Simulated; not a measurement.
# Notes on EuCl$_{2}$

```xyz
6
Lattice="3.4543 3.4543 0.0000 -3.4543 3.4543 0.0000 0.0000 0.0000 6.9086" Properties=species:S:1:pos:R:3 pbc="T T T"
Eu    0.0000    0.0000    0.0000
Eu    0.0000    3.4543    3.4543
Cl    1.7271    1.7271    1.7271
Cl   -1.7271    1.7271    5.1814
Cl    1.7271    1.7271    5.1814
Cl   -1.7271    1.7271    1.7271
```

The numbers come from plane-wave PAW DFT: PBE, with U_eff = 5.21 eV on Eu f (all-electron-ortho-atomic projectors), collinear spin, 420 eV, 5×5×4 Γ-centred k points, fermi-dirac occupations (width 0.0498 eV). Nothing was relaxed.

Magnetic state (reached from a saved solution, and it need not be the lowest): Eu1 up, Eu2 up.

Question: What do density and ELF say about some of the short contacts?

Answer: Eu–Cl at 2.99 Å: least valence density 0.17 e/Å³ and ELF 0.10 there. Cl–Cl at 3.45 Å: least valence density 0.07 e/Å³ and ELF 0.05 there, a closed-shell (ionic or weak) contact. These are pseudo-fields; inside the PAW spheres they differ from the all-electron ones.

Question: Which element gives electrons and which takes them?

Answer: Bader charges in e: Eu +1.57, Cl -0.78. In the mean Eu gives up most and Cl takes most.

Question: Metal or insulator? Give the gap.

Answer: The gap is 3.39 eV, direct at the points sampled. A semilocal functional usually gives too small a gap.

Question: What is the character of the valence top and the conduction bottom?

Answer: Within 0.7 eV of the edges, the states project mainly on Eu f (97 %) below the gap and on Eu d (76 %) above it.

Question: Give the spin moments.

Answer: Eu1 +6.97, Eu2 +6.97 μB of spin moment in Bader basins; net size 14.00 μB a cell.

Origin: a known structure type with other elements, at an estimated volume, so it need not be a known compound.

Time and hardware: the run behind this (6 atoms in its input) took 71 s of wall time on one thread (processor not recorded). The program was a development build.
